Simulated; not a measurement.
SrZrO₃, cubic perovskite: an output whose functional has been blanked. The cell was relaxed with r2SCAN and then strained (uniaxial +3.0 % along z, other directions held), with the atoms relaxed again with r2SCAN; k points keep the names of the unstrained zone.

```
Sr Zr O
1.0
     4.14767    0.00000    0.00000
     0.00000    4.14767    0.00000
     0.00000    0.00000    4.27210
Sr Zr O
1 1 3
Direct
  0.00000 0.00000 0.00000
  0.50000 0.50000 0.50000
  0.50000 0.50000 0.00000
  0.50000 0.00000 0.50000
  0.00000 0.50000 0.50000
```

```
Crystal: 5 atoms, lattice volume = 73.494 Å³
Basis set: ecut = 420 eV, 1391 PW (Γ)
Bands: 25, of which v1, the nominal top of the filled ones, is band 20 counted from 1 (19 counted from 0)
Symmetry: 16 space group operations
Space group: P4/mmm (ITA 123)
k-points: 40 of 216
preconditioner: auto → Resta (q_TF=auto, 2.465 Å⁻¹)  ε∞=3.6  [insulator: Δε(μ)=3.213 eV  σ=0.020 eV  ℏωp=26.0 eV]
SCF 1 converged in 7 iterations: F = -9439.126182 eV  dr2 = 1.45e-8
SCF converged after 7 iterations
Free energy (F): -9439.126182 eV
Fermi energy:    10.322105 eV
--- Stress (GPa, compression-positive) ---
        0.570996       0.000000       0.000000
        0.000000       0.570996       0.000000
        0.000000       0.000000      -5.794295
  P = ⅓ Tr σ = -1.5508 GPa (-15.508 kbar)
--- Band table (eV; the first three rows and the last of 40) ---
  k-point 0: bands = […, 7.6513, 7.7510, 7.7510, 8.3088, 8.3713, 8.3713, 11.9342, 11.9342, 12.0481, 13.0466, …]
  k-point 1: bands = […, 7.5034, 7.5337, 7.5337, 7.5972, 8.3106, 8.3106, 12.1262, 12.4625, 12.4625, 13.5875, …]
  k-point 2: bands = […, 6.8393, 7.1346, 7.1346, 7.2374, 8.2475, 8.2475, 12.3010, 13.5335, 13.5335, 14.4405, …]
  k-point 39: bands = […, 5.2598, 5.3970, 5.3970, 8.6514, 8.6514, 8.7052, 14.6483, 14.6483, 14.7845, 15.6065, …]
```

The file bands.tsv (bands near the Fermi energy, numbered from 0, rounded):
```tsv
# k_distance	band_15	band_16	band_17	band_18	band_19	band_20	band_21	band_22	band_23
# fermi_ev = 10.322105
# [0, 0, 0] at k_distance = 0.000000
# [0, 0.5, 0] at k_distance = 0.757436
# [0.5, 0.5, 0] at k_distance = 1.514872
# [0.5, 0.5, 0.5] at k_distance = 2.250247
# levels_relative_to = fermi_ev
0.000	-2.571	-2.571	-2.013	-1.951	-1.951	1.612	1.612	1.726	2.724
0.757	-3.574	-3.379	-3.199	-2.166	-2.103	2.036	4.142	4.177	4.630
1.515	-4.071	-2.945	-2.945	-2.533	-1.670	4.129	4.129	4.726	5.000
2.250	-4.925	-4.925	-1.671	-1.671	-1.617	4.326	4.326	4.462	5.284
```
In order the rows are Γ, X, M, R.

**Question.** Which level of theory was used?
A. LDA
B. PBE
C. r2SCAN
D. r2SCANh

**Answer.** B. PBE. There is no exchange loop, so no exact exchange. With PBE the valence top lies at R and the conduction bottom at Γ, 3.23 eV higher; the smallest vertical gap, at Γ, is 3.56 eV. The log narrows the family; the member has to be judged from the numbers.

Command: `dft run input.yaml --threads 2 --pin off --max-ram 20275MiB --backend cpu --events-out ev --progress --plain --runs-dir out`. Wall time 2.3 s on 2 threads of AMD EPYC 7R13 Processor (Zen 3), on a shared host, load about 2.0 per core; peak host memory 0.6 GiB.

Calculated for a static, non-magnetic cell.

Spin-orbit coupling is left out.
